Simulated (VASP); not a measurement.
PrS:

```
Pr S
1.0
     0.00000    3.40340    3.40340
     3.40340    0.00000    3.40340
     3.40340    3.40340    0.00000
Pr S
2 2
Direct
  0.00000 0.00000 0.00000
  0.50000 0.50000 0.50000
  0.25000 0.25000 0.25000
  0.75000 0.75000 0.75000
```

The cell comes from a database or a generator and needn't be the stable form of this composition.

Base run:

| Quantity | Value |
| --- | --- |
| Program | VASP 6.6.1 |
| Functional | PBE |
| Potentials or basis | VASP PAW PBE potentials, release 64 (Pr, S) |
| Cutoff | 520 eV |
| k mesh | 5 × 5 × 5 |
| Occupations | fermi-dirac, width 0.05 eV |
| Spin | collinear spin, ferrimagnetic start |
| Starting moments | [2.0, -1.0, 0.0, 0.0] μB |

Its results: band gap on the k mesh none (metal or under the smearing width); pressure 9.0 GPa; net moment 5.59 μB per cell; site moments Pr +2.29; S -0.06 μB.

Task: The run is repeated on the same cell with these changes: spin from collinear spin, ferrimagnetic start to collinear spin, antiferromagnetic start; moments at the start from [2.0, -1.0, 0.0, 0.0] to [2.0, -2.0, 0.0, 0.0]. What comes out?

Result: Band gap on the k mesh none (metal or under the smearing width); pressure 9.0 GPa; net moment 0.00 μB per cell; site moments Pr +1.98, -1.98; S +0.00 μB.

Caveats: the magnetic or orbital state may not be the lowest; spin-orbit coupling is left out, which moves the levels of the heavy elements; without U or exact exchange the f levels are misplaced, which can close gaps and shift moments and volumes.

Cost: of two timed runs behind this (PBE single point; inputs of 4 atoms), the shorter needed 4.7 min of wall time and the longer 14 min, on one MPI rank of AMD EPYC 7R13 (Zen 3). Launch command: `mpirun -np 1 vasp_std > vasp.out`. The hosts were shared with other jobs.
